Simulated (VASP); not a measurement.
# BaS in VASP: relaxation of the atoms with PBE+D3(BJ)

Aim: the relaxation of the atoms of BaS with PBE+D3(BJ).

All numbers are computed with VASP 6.6.1; they aren't measurements. Logs are shortened: lines on timing, memory, paths and dates and some standing lists are left out, and cuts for length are marked.

### 1 The structure

The cell holds a slab with vacuum, 16 atoms: a = 4.518 Å, b = 6.389 Å, c = 29.812 Å, α = 90.00°, β = 90.00°, γ = 90.00°.

The cell was built by a generator and needn't be a form met in nature.

### 2 Relaxation of the atoms, PBE+D3(BJ)

Input file INCAR:

```
  PREC = Accurate
  ENCUT = 520
  EDIFF = 1E-7
  ISMEAR = 0
  SIGMA = 0.03
  LREAL = F
  LASPH = T
  NELM = 120
  ALGO = Fast
  ISIF = 2
  LWAVE = F
  LCHARG = F
  LDIPOL = T
  IDIPOL = 3
  DIPOL = 0.5 0.5 0.500
  GGA = PE
  IVDW = 12
  IBRION = 2
  NSW = 90
  EDIFFG = -0.01
```

Input file KPOINTS:

```
regular mesh
0
Gamma
  6 4 1
```

Input file POSCAR:

```
BaS
1.0
    4.5175920900      0.0000000000      0.0000000000
    0.0000000000      6.3888400000      0.0000000000
    0.0000000000      0.0000000000     29.8115264900
Ba S
8 8
Direct
    0.0000000000      0.0000000000      0.2348085100
    0.5000000000      0.5000000000      0.3105765400
    0.0000000000      0.0000000000      0.3863479400
    0.5000000000      0.5000000000      0.4621159800
    0.0000000000      0.0000000000      0.5378840200
    0.5000000000      0.5000000000      0.6136554200
    0.0000000000      0.0000000000      0.6894234600
    0.5000000000      0.5000000000      0.7651914900
    0.0000000000      0.5000000000      0.2348085100
    0.5000000000      0.0000000000      0.3105765400
    0.0000000000      0.5000000000      0.3863479400
    0.5000000000      0.0000000000      0.4621159800
    0.0000000000      0.5000000000      0.5378840200
    0.5000000000      0.0000000000      0.6136554200
    0.0000000000      0.5000000000      0.6894234600
    0.5000000000      0.0000000000      0.7651914900
```

Potentials or basis: VASP PAW PBE potentials, release 64 (Ba_sv, S).

Run with:

```bash
cat potpaw_PBE.64/Ba_sv/POTCAR potpaw_PBE.64/S/POTCAR > POTCAR
mpirun -np 1 vasp_std > vasp.out
```

OUTCAR:

```text
PREC = Accurate
   ENCUT = 520
   EDIFF = 1E-7
   ISMEAR = 0
   LREAL = F
   LASPH = T
   NELM = 120
   ISIF = 2
   GGA = PE
   IVDW = 12
   IBRION = 2
   NSW = 90
   EDIFFG = -0.01
 IVDW          = 12

 ion  position               nearest neighbor table
   1  0.000  0.000  0.235-  10 3.19  10 3.19   9 3.19   9 3.19   2 4.52   2 4.52   2 4.52   2 4.52
                             3 4.52
   2  0.500  0.500  0.311-   9 3.19   9 3.19  10 3.19  10 3.19  11 3.19  11 3.19   1 4.52   1 4.52
                             1 4.52   1 4.52   4 4.52   3 4.52   3 4.52   3 4.52   3 4.52
   3  0.000  0.000  0.386-  12 3.19  12 3.19  11 3.19  11 3.19  10 3.19  10 3.19   5 4.52   4 4.52
                             4 4.52   4 4.52   4 4.52   1 4.52   2 4.52   2 4.52   2 4.52   2 4.52
   4  0.500  0.500  0.462-  11 3.19  13 3.19  11 3.19  13 3.19  12 3.19  12 3.19   5 4.52   5 4.52
                             3 4.52   5 4.52   3 4.52   3 4.52   3 4.52   5 4.52   2 4.52   6 4.52
   5  0.000  0.000  0.538-  12 3.19  12 3.19  13 3.19  13 3.19  14 3.19  14 3.19   3 4.52   4 4.52
                             4 4.52   4 4.52   4 4.52   7 4.52   6 4.52   6 4.52   6 4.52   6 4.52
   6  0.500  0.500  0.614-  15 3.19  15 3.19  14 3.19  14 3.19  13 3.19  13 3.19   8 4.52   7 4.52
                             7 4.52   7 4.52   7 4.52   4 4.52   5 4.52   5 4.52   5 4.52   5 4.52
   7  0.000  0.000  0.689-  16 3.19  16 3.19  14 3.19  14 3.19  15 3.19  15 3.19   8 4.52   8 4.52
                             8 4.52   8 4.52   6 4.52   6 4.52   6 4.52   6 4.52   5 4.52
   8  0.500  0.500  0.765-  15 3.19  15 3.19  16 3.19  16 3.19   6 4.52   7 4.52   7 4.52   7 4.52
                             7 4.52
   9  0.000  0.500  0.235-   2 3.19   2 3.19   1 3.19   1 3.19
  10  0.500  0.000  0.311-   1 3.19   1 3.19   2 3.19   2 3.19   3 3.19   3 3.19
  11  0.000  0.500  0.386-   4 3.19   4 3.19   3 3.19   3 3.19   2 3.19   2 3.19
  12  0.500  0.000  0.462-   3 3.19   5 3.19   3 3.19   5 3.19   4 3.19   4 3.19
  13  0.000  0.500  0.538-   4 3.19   4 3.19   5 3.19   5 3.19   6 3.19   6 3.19
  14  0.500  0.000  0.614-   7 3.19   7 3.19   6 3.19   6 3.19   5 3.19   5 3.19
  15  0.000  0.500  0.689-   8 3.19   8 3.19   6 3.19   6 3.19   7 3.19   7 3.19
  16  0.500  0.000  0.765-   7 3.19   7 3.19   8 3.19   8 3.19

  LATTYP: Found a simple orthorhombic cell.
 ALAT       =     4.5175920900
 B/A-ratio  =     1.4142135617
 C/A-ratio  =     6.5989858969

  Lattice vectors:

 A1 = (   4.5175920900,   0.0000000000,   0.0000000000)
 A2 = (   0.0000000000,   6.3888400000,   0.0000000000)
 A3 = (   0.0000000000,   0.0000000000,  29.8115264900)

Analysis of symmetry for initial positions (statically):
=====================================================================
 Subroutine PRICEL returns:
 Original cell was already a primitive cell.

 Routine SETGRP: Setting up the symmetry group for a
 simple orthorhombic supercell.

 Subroutine GETGRP returns: Found  8 space group operations
 (whereof  4 operations were pure point group operations)
 out of a pool of  8 trial point group operations.

The static configuration has the point symmetry C_2v.
 The point group associated with its full space group is D_2h.

Analysis of symmetry for dynamics (positions and initial velocities):
=====================================================================
 Subroutine PRICEL returns:
 Original cell was already a primitive cell.

 Routine SETGRP: Setting up the symmetry group for a
 simple orthorhombic supercell.

 Subroutine GETGRP returns: Found  8 space group operations
 (whereof  4 operations were pure point group operations)
 out of a pool of  8 trial point group operations.

The dynamic configuration has the point symmetry C_2v.
 The point group associated with its full space group is D_2h.

 Subroutine INISYM returns: Found  8 space group operations
 (whereof  4 operations are pure point group operations),
 and found     1 'primitive' translations

----------------------------------------------------------------------------------------

                                     Primitive cell

  volume of cell :     860.4254

  direct lattice vectors                    reciprocal lattice vectors
     4.517592090  0.000000000  0.000000000     0.221356860  0.000000000  0.000000000
     0.000000000  6.388840000  0.000000000     0.000000000  0.156522937  0.000000000
     0.000000000  0.000000000 29.811526490     0.000000000  0.000000000  0.033544072

  length of vectors
     4.517592090  6.388840000 29.811526490     0.221356860  0.156522937  0.033544072

  position of ions in fractional coordinates (direct lattice)
     0.000000000  0.000000000  0.234808510
     0.500000000  0.500000000  0.310576540
     0.000000000  0.000000000  0.386347940
     0.500000000  0.500000000  0.462115980
     0.000000000  0.000000000  0.537884020
     0.500000000  0.500000000  0.613655420
[... 8 lines left out ...]
     0.000000000  0.500000000  0.689423460
     0.500000000  0.000000000  0.765191490

  ion indices of the primitive-cell ions
   primitive index   ion index
                 1           1
                 2           2
                 3           3
                 4           4
                 5           5
                 6           6
[... 8 lines left out ...]
                15          15
                16          16

----------------------------------------------------------------------------------------

 KPOINTS: regular mesh

Automatic generation of k-mesh.
 Grid dimensions read from file:
 generate k-points for:    6    4    1

 Generating k-lattice:

  Cartesian coordinates                     Fractional coordinates (reciprocal lattice)
     0.036892810  0.000000000  0.000000000     0.166666667  0.000000000  0.000000000
     0.000000000  0.039130734  0.000000000     0.000000000  0.250000000  0.000000000
     0.000000000  0.000000000  0.033544072     0.000000000  0.000000000  1.000000000

  Length of vectors
     0.036892810  0.039130734  0.033544072

  Shift w.r.t. Gamma in fractional coordinates (k-lattice)
     0.000000000  0.000000000  0.000000000

 Subroutine IBZKPT returns following result:
 ===========================================

 Found     12 irreducible k-points:

 Following reciprocal coordinates:
            Coordinates               Weight
  0.000000  0.000000  0.000000      1.000000
  0.166667  0.000000  0.000000      2.000000
  0.333333  0.000000  0.000000      2.000000
  0.500000  0.000000  0.000000      1.000000
  0.000000  0.250000  0.000000      2.000000
  0.166667  0.250000  0.000000      4.000000
  0.333333  0.250000  0.000000      4.000000
  0.500000  0.250000  0.000000      2.000000
  0.000000  0.500000  0.000000      1.000000
  0.166667  0.500000  0.000000      2.000000
  0.333333  0.500000  0.000000      2.000000
  0.500000  0.500000  0.000000      1.000000
   k-points           NKPTS =     12   k-points in BZ     NKDIM =     12   number of bands    NBANDS=     76
   number of dos      NEDOS =    301   number of ions     NIONS =     16
   total plane-waves  NPLWV = 387072
   dimension x,y,z NGX =    36 NGY =   48 NGZ =  224
   dimension x,y,z NGXF=    72 NGYF=   96 NGZF=  448
   ions per type =               8   8
   NGX,Y,Z   is equivalent  to a cutoff of  13.25, 12.49, 12.49 a.u.
   NGXF,Y,Z  is equivalent  to a cutoff of  26.50, 24.98, 24.98 a.u.
 SYSTEM =  unknown system
   PREC   = accura    normal or accurate (medium, high low for compatibility)
   ISTART =      0    job   : 0-new  1-cont  2-samecut
   ICHARG =      2    charge: 1-file 2-atom 10-const
   ISPIN  =      1    spin polarized calculation?
   LNONCOLLINEAR =      F non collinear calculations
   LSORBIT =      F    spin-orbit coupling
   LASPH  =      T    aspherical Exc in radial PAW
   ENCUT  =  520.0 eV  38.22 Ry    6.18 a.u.   8.40 11.88 55.43*2*pi/ulx,y,z
   NELM   =    120;   NELMIN=  2; NELMDL= -5     # of ELM steps
   EDIFF  = 0.1E-06   stopping-criterion for ELM
   LREAL  =      F    real-space projection
   EDIFFG = -.1E-01   stopping-criterion for IOM
   NSW    =     90    number of steps for IOM
   IBRION =      2    ionic relax: 0-MD 1-quasi-New 2-CG
   NFREE  =      1    steps in history (QN), initial steepest desc. (CG)
   ISIF   =      2    stress and relaxation
   ISYM   =      2    0-nonsym 1-usesym 2-fastsym
   POTIM  = 0.5000    time-step for ionic-motion
   TEBEG  =    0.0;   TEEND  =   0.0 temperature during run
   PSTRESS=    0.0 pullay stress
   NELECT =     128.0000    total number of electrons
   NUPDOWN=      -1.0000    fix difference up-down
   EMIN   =  10.00;   EMAX   =-10.00  energy-range for DOS
   EFERMI =   0.00;   METHOD = LEGACY
   ISMEAR =     0;   SIGMA  =   0.03  broadening in eV -4-tet -1-fermi 0-gaus
   EFERMI_NEDOS =   21; number of points for ismear=-14 and -15
   IALGO  =     68    algorithm
   IMIX   =      4    mixing-type and parameters
     AMIX     =   0.40;   BMIX     =  1.00
     AMIX_MAG =   1.60;   BMIX_MAG =  1.00
  volume/ion in A,a.u.               =      53.78       362.90
  Fermi-wavevector in a.u.,A,eV,Ry     =   0.867442  1.639228 10.237778  0.752455
  Thomas-Fermi vector in A             =   1.985976
   LORBIT       =      0    0 simple, 1 ext, 2 COOP (PROOUT), +10 PAW based schemes
   GGA     = PE    functional components
   LHFCALC =     F    Hartree Fock is set to
   AEXX    =    0.0000 exact exchange contribution
   IVDW    =    12    specifies the selected vdW correction
   LEPSILON=     F    determine dielectric tensor
   LRPA    =     F    only Hartree local field effects (RPA)
 conjugate gradient relaxation of ions
 non-spin polarized calculation
 RMM-DIIS sequential band-by-band and
 Gauss-broadening in eV      SIGMA  =   0.03
  energy-cutoff  :      520.00
  volume of cell :      860.43
 maximum number of plane-waves:     23213
 NGX is ok and might be reduce to    36
   NGX = 17   NGY = 23   NGZ =111

--------------------------------------- Ionic step        1  -------------------------------------------

 number of electron     127.9999994 magnetization

 Free energy of the ion-electron system (eV)
  ---------------------------------------------------
  ext. energy  EPLUGINS =         0.00000000
  ---------------------------------------------------
  free energy    TOTEN  =       -78.96202866 eV

  energy without entropy =      -78.96202866  energy(sigma->0) =      -78.96202866

------------------------ aborting loop because EDIFF is reached ----------------------------------------

 Edisp (eV)   -3.78346

 E8    (eV) :    -1.8885
[... 45 lines left out ...]
--------------------------------------- Ionic step        2  -------------------------------------------

 number of electron     127.9999993 magnetization

 E-fermi :   0.0227     XC(G=0):  -5.6964

 val. band max:       -0.1701999356   @ k =   0.0000   0.0000   0.0000
 cond. band min:       1.4246298501   @ k =   0.5000   0.0000   0.0000
 fundamental gap:      1.5948297856
 Fermi energy:         0.0227496766

 k-point     1 :       0.0000    0.0000    0.0000
  band No.  band energies     occupation
      1     -27.8609      2.00000
      2     -27.8492      2.00000
      3     -27.0032      2.00000
      4     -26.9972      2.00000
      5     -26.8682      2.00000
      6     -26.8412      2.00000
[... 1038 lines left out ...]
  FREE ENERGIE OF THE ION-ELECTRON SYSTEM (eV)
  ---------------------------------------------------
  free  energy   TOTEN  =       -82.9272636967 eV

  energy  without entropy=      -82.9272636967  energy(sigma->0) =      -82.92726370

[... ionic steps 4 to 11 ...]

--------------------------------------- Ionic step       12  -------------------------------------------

 number of electron     127.9999988 magnetization

------------------------ aborting loop because EDIFF is reached ----------------------------------------
[... 103 lines left out ...]
--------------------------------------- Ionic step       14  -------------------------------------------

 number of electron     127.9999989 magnetization

 dipolmoment           0.000000      0.000000     -0.001854 electrons x Angstroem

 Free energy of the ion-electron system (eV)
  ---------------------------------------------------
  ext. energy  EPLUGINS =         0.00000000
  ---------------------------------------------------
  free energy    TOTEN  =       -79.13923626 eV

  energy without entropy =      -79.13923626  energy(sigma->0) =      -79.13923626

 E-fermi :  -0.1347     XC(G=0):  -5.6679

 val. band max:       -0.3012284967   @ k =   0.0000   0.0000   0.0000
 cond. band min:       1.4420449089   @ k =   0.5000   0.0000   0.0000
 fundamental gap:      1.7432734056
 Fermi energy:        -0.1347238511

 k-point     1 :       0.0000    0.0000    0.0000
  band No.  band energies     occupation
      1     -27.7087      2.00000
      2     -27.6970      2.00000
      3     -27.0392      2.00000
      4     -27.0332      2.00000
      5     -26.8550      2.00000
      6     -26.8282      2.00000
[... 937 lines left out ...]
     75       3.8216      0.00000
     76       3.8226      0.00000

------------------------ aborting loop because EDIFF is reached ----------------------------------------

 vacuum level on the upper side and lower side of the slab       (xc-potential included)        -0.112        -0.101

 Edisp (eV)   -3.79359

 E8    (eV) :    -1.8934

  FORCE on cell =-STRESS in cart. coord.  units (eV):
  Direction    XX          YY          ZZ          XY          YZ          ZX
  --------------------------------------------------------------------------------------
  -------------------------------------------------------------------------------------
  Total       2.13244    -5.61633    -0.34068     0.00000     0.00000     0.00000
  in kB       3.97077   -10.45802    -0.63438     0.00000     0.00000     0.00000
  external pressure =       -2.37 kB  Pullay stress =        0.00 kB
[... 31 lines left out ...]
  FREE ENERGIE OF THE ION-ELECTRON SYSTEM (eV)
  ---------------------------------------------------
  free  energy   TOTEN  =       -82.9328289633 eV

  energy  without entropy=      -82.9328289633  energy(sigma->0) =      -82.93282896

 reached required accuracy - stopping structural energy minimisation

 vacuum level on the upper side and lower side of the slab         3.392         3.403
```

It took 3 h on 1 thread of Intel Xeon 6975P-C (Granite Rapids), shared host; peak memory 1.2 GiB.

Results:

```
Free energy                  : -82.9328 eV
Energy gained by relaxing    : 11.7 meV/atom
Ionic steps                  : 14
Largest force after relaxing : 0.006 eV/Å
Band gap on the k mesh       : 1.74 eV, indirect (least direct gap 1.79 eV)
Dispersion energy per atom   : -0.237 eV
```

Forces on the atoms (eV/Å):
```
Ba   0.000  0.000  0.004
Ba   0.000  0.000  0.001
Ba   0.000  0.000  0.005
Ba   0.000  0.000 -0.004
Ba   0.000  0.000  0.004
Ba   0.000  0.000 -0.005
Ba   0.000  0.000 -0.001
Ba   0.000  0.000 -0.004
S    0.000  0.000  0.001
S    0.000  0.000  0.006
S    0.000  0.000  0.006
S    0.000  0.000  0.002
S    0.000  0.000 -0.002
S    0.000  0.000 -0.006
S    0.000  0.000 -0.006
S    0.000  0.000 -0.001
```

Step by step:
```tsv
step	energy change (eV)	largest force (eV/Å)	pressure (GPa)
1	0.0000	0.5104	-0.60
2	-0.0773	0.3910	-0.54
3	-0.1818	0.0953	-0.28
4	-0.1818	0.0905	-0.28
5	-0.1840	0.0554	-0.27
6	-0.1853	0.0682	-0.26
7	-0.1862	0.0347	-0.25
8	-0.1866	0.0229	-0.25
9	-0.1866	0.0216	-0.25
10	-0.1869	0.0204	-0.25
11	-0.1870	0.0248	-0.25
12	-0.1872	0.0174	-0.24
13	-0.1872	0.0153	-0.24
14	-0.1873	0.0062	-0.24
```

Final structure:
```
Ba S
1.0
     4.51759    0.00000    0.00000
     0.00000    6.38884    0.00000
     0.00000    0.00000   29.81153
Ba S
8 8
Direct
  0.00000 0.00000 0.23804
  0.50000 0.50000 0.30795
  0.00000 0.00000 0.38668
  0.50000 0.50000 0.46185
  0.00000 0.00000 0.53815
  0.50000 0.50000 0.61332
  0.00000 0.00000 0.69205
  0.50000 0.50000 0.76196
  0.00000 0.50000 0.23799
  0.50000 0.00000 0.30711
  0.00000 0.50000 0.38765
  0.50000 0.00000 0.46082
  0.00000 0.50000 0.53918
  0.50000 0.00000 0.61235
  0.00000 0.50000 0.69289
  0.50000 0.00000 0.76201
```

Caveat: spin-orbit coupling is left out, which moves the levels of the heavy elements.
